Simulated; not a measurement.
# CoF2, rutile type: one geometry, two states

An SCF can end in more than one state. Here CoF2, rutile type, a borrowed structure type, volume estimated, is run from each state found earlier: which lies lowest, and what else changes?

Method: DFT, PBE, with U_eff = 2.86 eV on Co d, plane waves, PAW.

### 1 The system as given

It takes space group P4_2/mnm (No. 136, tetragonal). The conventional cell has a = 4.830 Å, b = 4.830 Å, c = 3.175 Å, α = 90.00°, β = 90.00°, γ = 90.00°. Around Co (site symmetry mmm) lie 6 F at 2.08 Å. F (site symmetry m2m) is surrounded by 3 Co at 2.08 Å.

Coordinates:

```cif
data_structure
_symmetry_space_group_name_H-M 'P 1'
_symmetry_Int_Tables_number 1
_cell_length_a 4.8304
_cell_length_b 4.8304
_cell_length_c 3.1753
_cell_angle_alpha 90.000
_cell_angle_beta 90.000
_cell_angle_gamma 90.000
_cell_volume 74.09
loop_
_atom_site_label
_atom_site_type_symbol
_atom_site_fract_x
_atom_site_fract_y
_atom_site_fract_z
_atom_site_occupancy
Co1 Co 0.00000 0.00000 0.00000 1
Co2 Co 0.50000 0.50000 0.50000 1
F1 F 0.30400 0.30400 0.00000 1
F2 F 0.69600 0.69600 0.00000 1
F3 F 0.80400 0.19600 0.50000 1
F4 F 0.19600 0.80400 0.50000 1
```

The states: A, Co1 up, Co2 up (collinear spin); B, Co1 up, Co2 down (collinear spin). Each run reads its own saved solution as saved_state.

### 2 State A: the run

input.yaml reads:

```yaml
crystal:
  lattice:
    - [4.83039306, 0.0, 0.0]
    - [0.0, 4.83039306, 0.0]
    - [0.0, 0.0, 3.17526698]
  atoms:
    - { symbol: Co, position: [0.0, 0.0, 0.0], spin: 3.0 }
    - { symbol: Co, position: [0.5, 0.5, 0.5], spin: 3.0 }
    - { symbol: F, position: [0.304, 0.304, 0.0] }
    - { symbol: F, position: [0.696, 0.696, 0.0] }
    - { symbol: F, position: [0.804, 0.196, 0.5] }
    - { symbol: F, position: [0.196, 0.804, 0.5] }
kpoints:
  mp_grid: { grid: [5, 5, 7], shift: [0, 0, 0] }
magnetization:
  spin_polarized: true
scf:
  occupations: { method: fermi_dirac, width: 0.0671 }
  lower_state_search: "off"
  max_iter: 200
hamiltonian:
  pseudopotentials: { kind: paw }
  xc: pbe
  hubbard:
    projectors: all-electron-ortho-atomic
    sites: [{ species: Co, l: d, u_eff: 2.86 }]
basis:
  ecutwfc: 420
  fft_grid_basis: typed
output:
  forces: true
  stress: true
  eigenvalues: true
  bader: true
  populations: true
  elf: true
  write_potential: true
  volumetric_format: npy
  dos:
    e_range: [-12, 8]
    de: 0.05
    projected: { site_lists: { Co: [Co], F: [F] } }
checkpoint:
  read: saved_state
```

The program printed (excerpt; [...] marks lines left out):

```text
Warning: checkpoint.read: basis.xc_grid differs: saved 1, current 2 (points along each axis for each point of the dense box; where the key is left out runs that use forces, runs that use the stress, dielectric runs by a finite field, finite-displacement phonons, runs of [...]
Warning: RAYON_NUM_THREADS=1 ignored (pool sized by the plan → 1); use --threads N
Co: projections on atomic orbitals take those of the free atom [Ne] 3s2 3p6 3d7 4s2, of charge +0.00 (hamiltonian.pseudopotentials.projection_atoms); the dataset's partial waves leave at most 1.4e-6 of an orbital's norm unspanned inside its sphere
F: projections on atomic orbitals take those of the free atom [He] 2s2 2p5, of charge +0.00 (hamiltonian.pseudopotentials.projection_atoms); the dataset's partial waves leave at most 1.6e-8 of an orbital's norm unspanned inside its sphere
[...]
Pseudopotentials: kind: paw
Pseudopotential: Co, paw, valence charge 17, recommended cutoff 420 eV (normal), Co.paw
Pseudopotential: F, paw, valence charge 7, recommended cutoff 420 eV (normal), F.paw
Functional definition: PBE
[...]
Crystal: 6 atoms, lattice volume = 74.088 Å³
Basis set: ecut = 420 eV, 1447 PW (Γ), exchange–correlation on 72×72×48 points (8 copies of the dense FFT grid, shifted against one another)
Bands: 41, of which v1, the nominal top of the filled ones, is band 31 counted from 1 (30 counted from 0)
Symmetry: 16 space group operations
Space group: P42/mnm (ITA 136), of the structure as read, at distance tolerance 4.2e-5 Å
[...]
Per-site moments (μB) at R_I (Å): [(2.6353119719295646, 0.8566334050814273), (2.6353119719295623, 0.8566334050814273), (0.08766175407093105, 0.8566334050814273), (0.08766175407093149, 0.8566334050814275), (0.08766175407093144, 0.8566334050814273), (0.08766175407093107, 0.8566334050814273)]
Free energy (F): -13484.190464 eV
[...]
E sigma→0 (E₀):  -13484.190464 eV
Fermi energy:    6.694287 eV
[...]
--- Forces (eV/Å), atoms counted from 1 ---
  atom   1  Co     0.00000000    -0.00000000     0.00000000
  atom   2  Co     0.00000000     0.00000000     0.00000000
  atom   3  F      0.00074814     0.00074814     0.00000000
  atom   4  F     -0.00074814    -0.00074814     0.00000000
  atom   5  F      0.00074814    -0.00074814     0.00000000
  atom   6  F     -0.00074814     0.00074814     0.00000000
[...]
--- Stress (GPa, compression-positive) ---
       -1.053798       0.000000       0.000000
        0.000000      -1.053798       0.000000
        0.000000       0.000000       1.344793
  P = ⅓ Tr σ = -0.2543 GPa (-2.543 kbar)
--- Band table (eV; the first three rows and the last of 48) ---
[...]
Occupation matrices written to <dir>
--- Löwdin populations: 6 sites ---
  site symbol       q [e]    m [muB]
     0     Co     15.6092     2.7767
     1     Co     15.6092     2.7767
     2      F      7.6439     0.1075
     3      F      7.6439     0.1075
     4      F      7.6439     0.1075
     5      F      7.6439     0.1075
  spilling = 0.003324 (of n_electrons = 62.000000)
--- Bader charges: 6 sites ---
  site symbol  charge [e]  shift [e]    m [muB]
     0     Co      1.5060     0.0016     2.7829
     1     Co      1.5060     0.0016     2.7829
     2      F     -0.7530     0.0008     0.1086
     3      F     -0.7530     0.0008     0.1086
     4      F     -0.7530     0.0008     0.1086
     5      F     -0.7530     0.0008     0.1086
  estimated error of the sums over rays = 1.9e-4 e
```

Run time: 36 s. Hardware: 1 thread of an x86-64 CPU, shared host; peak memory 0.5 GiB.

### 3 What state A looks like

States per cell by energy window, from dos.tsv and pdos.tsv (tetrahedra; eV from the Fermi level):

```tsv
from	to	total	up	down	Co d	F p
-8.0	-7.0	2.19	2.00	0.20	0.63	1.41
-7.0	-6.0	6.36	3.86	2.50	1.60	4.46
-6.0	-5.0	8.32	3.98	4.35	1.87	6.28
-5.0	-4.0	6.27	2.55	3.71	1.18	5.02
-4.0	-3.0	7.02	5.78	1.25	3.48	3.47
-3.0	-2.0	3.68	3.17	0.51	2.18	1.44
-2.0	-1.0	4.14	0.66	3.49	3.39	0.75
-1.0	0.0	0.00	0.00	0.00	0.00	0.00
0.0	1.0	0.00	0.00	0.00	0.00	0.00
1.0	2.0	2.00	0.00	2.00	1.93	0.06
2.0	3.0	3.95	0.05	3.90	3.45	0.32
3.0	4.0	0.37	0.16	0.20	0.11	0.04
4.0	5.0	0.51	0.28	0.24	0.01	0.06
```

On the mesh the valence top lies at -1.55 eV and the conduction bottom at 1.52 eV on this scale.

By element, from the tables in the log (a charge is positive for electrons lost):

```tsv
element	atoms	Bader charge (e)	Bader volume (Å³)	Löwdin charge (e)	Bader moment, size (μB)
Co	2	+1.51	9.8	+1.39	2.78
F	4	-0.75	13.6	-0.64	0.11
```

Löwdin charges rest on a small set of atomic orbitals that misses 0.3 % of the electrons, so they need not add up to the cell's charge and can differ from Bader's even in sign.

Occupation eigenvalues of the Hubbard shells:

```tsv
atom	shell	spin	eigenvalues
Co1	d	up	1.00 1.00 1.00 1.00 1.00
Co1	d	down	0.03 0.09 0.09 1.00 1.00
Co2	d	up	1.00 1.00 1.00 1.00 1.00
Co2	d	down	0.03 0.09 0.09 1.00 1.00
```

The main site moments: Co1 up, Co2 up.

### 4 Run from state B

input.yaml: that of step 2 with these lines changed.

```diff
@@ -7,3 +7,3 @@
     - { symbol: Co, position: [0.0, 0.0, 0.0], spin: 3.0 }
-    - { symbol: Co, position: [0.5, 0.5, 0.5], spin: 3.0 }
+    - { symbol: Co, position: [0.5, 0.5, 0.5], spin: -3.0 }
     - { symbol: F, position: [0.304, 0.304, 0.0] }
@@ -14,2 +14,16 @@
   mp_grid: { grid: [5, 5, 7], shift: [0, 0, 0] }
+  band_path:
+    path:
+      - [0.0, 0.0, 0.0]
+      - [0.0, 0.5, 0.0]
+      - [0.5, 0.5, 0.0]
+      - [0.0, 0.0, 0.0]
+      - [0.0, 0.0, 0.5]
+      - [0.0, 0.5, 0.5]
+      - [0.5, 0.5, 0.5]
+      - [0.0, 0.0, 0.5]
+      - [0.0, 0.5, 0.0]
+      - [0.0, 0.5, 0.5]
+      - [0.5, 0.5, 0.0]
+    npoints: 6
 magnetization:
```

The program printed (excerpt; [...] marks lines left out):

```text
Warning: checkpoint.read: basis.xc_grid differs: saved 1, current 2 (points along each axis for each point of the dense box; where the key is left out runs that use forces, runs that use the stress, dielectric runs by a finite field, finite-displacement phonons, runs of [...]
Warning: RAYON_NUM_THREADS=1 ignored (pool sized by the plan → 1); use --threads N
Co: projections on atomic orbitals take those of the free atom [Ne] 3s2 3p6 3d7 4s2, of charge +0.00 (hamiltonian.pseudopotentials.projection_atoms); the dataset's partial waves leave at most 1.4e-6 of an orbital's norm unspanned inside its sphere
F: projections on atomic orbitals take those of the free atom [He] 2s2 2p5, of charge +0.00 (hamiltonian.pseudopotentials.projection_atoms); the dataset's partial waves leave at most 1.6e-8 of an orbital's norm unspanned inside its sphere
[...]
Pseudopotentials: kind: paw
Pseudopotential: Co, paw, valence charge 17, recommended cutoff 420 eV (normal), Co.paw
[...]
  atom   4  F      0.00904100     0.00904100     0.00000000
  atom   5  F     -0.00904021     0.00904021     0.00000000
  atom   6  F      0.00904021    -0.00904021     0.00000000
[...]
--- Stress (GPa, compression-positive) ---
       -1.198964      -0.000029       0.000000
       -0.000029      -1.198964       0.000000
        0.000000       0.000000       0.817201
  P = ⅓ Tr σ = -0.5269 GPa (-5.269 kbar)
--- Band table (eV; the first three rows and the last of 72) ---
[...]
Occupation matrices written to <dir>
--- Löwdin populations: 6 sites ---
  site symbol       q [e]    m [muB]
     0     Co     15.6152     2.7561
     1     Co     15.6152    -2.7561
     2      F      7.6413    -0.0330
     3      F      7.6413    -0.0330
     4      F      7.6413     0.0330
     5      F      7.6413     0.0330
  spilling = 0.003300 (of n_electrons = 62.000000)
--- Bader charges: 6 sites ---
  site symbol  charge [e]  shift [e]    m [muB]
     0     Co      1.5016     0.0016     2.7558
     1     Co      1.5016     0.0016    -2.7558
     2      F     -0.7508     0.0008    -0.0292
     3      F     -0.7508     0.0008    -0.0292
     4      F     -0.7508     0.0008     0.0292
     5      F     -0.7508     0.0008     0.0292
  estimated error of the sums over rays = 1.9e-4 e
```

It took 42 s on 1 thread of an x86-64 CPU, shared host; peak memory 0.64 GiB.

### 5 What state B looks like

Counts of states in windows (eV from the Fermi level; tetrahedra), total and projected:

```tsv
from	to	total	up	down	Co d	F p
-8.0	-7.0	2.11	1.06	1.06	0.46	1.48
-7.0	-6.0	7.15	3.57	3.57	2.08	4.79
-6.0	-5.0	8.09	4.04	4.04	1.64	6.28
-5.0	-4.0	6.24	3.12	3.12	0.91	5.27
-4.0	-3.0	6.33	3.17	3.17	3.59	2.69
-3.0	-2.0	4.35	2.18	2.18	2.58	1.71
-2.0	-1.0	3.73	1.87	1.87	3.10	0.60
-1.0	0.0	0.00	0.00	0.00	0.00	0.00
0.0	1.0	0.00	0.00	0.00	0.00	0.00
1.0	2.0	2.00	1.00	1.00	1.93	0.07
2.0	3.0	4.03	2.01	2.01	3.48	0.34
3.0	4.0	0.29	0.14	0.14	0.05	0.03
4.0	5.0	0.54	0.27	0.27	0.02	0.06
```

On the mesh the valence top lies at -1.55 eV and the conduction bottom at 1.57 eV on this scale.

By element, from the tables in the log (a charge is positive for electrons lost):

```tsv
element	atoms	Bader charge (e)	Bader volume (Å³)	Löwdin charge (e)	Bader moment, size (μB)
Co	2	+1.50	9.8	+1.38	2.76
F	4	-0.75	13.6	-0.64	0.03
```

Löwdin charges rest on a small set of atomic orbitals that misses 0.3 % of the electrons, so they need not add up to the cell's charge and can differ from Bader's even in sign.

Occupation eigenvalues of the Hubbard shells:

```tsv
atom	shell	spin	eigenvalues
Co1	d	up	0.99 1.00 1.00 1.00 1.00
Co1	d	down	0.03 0.10 0.10 1.00 1.00
Co2	d	up	0.03 0.10 0.10 1.00 1.00
Co2	d	down	0.99 1.00 1.00 1.00 1.00
```

The main site moments: Co1 up, Co2 down.

### 6 Comparison

```tsv
state	free energy (meV/atom)	largest site moment (μB)	size of the net moment (μB/cell)	gap (eV)	pressure (GPa)	largest force (eV/Å)	SCF cycles
A	6.8	2.78	6.00	3.07	-0.3	0.00	10
B	0.0	2.76	0.00	3.11	-0.5	0.01	9
```

What this shows: State B lies lowest, 6.8 meV per atom under state A. Every run converged, so convergence alone does not show that a state is the lowest.

Keep in mind: gaps of Fe, Co and Ni magnets come out low on these datasets.
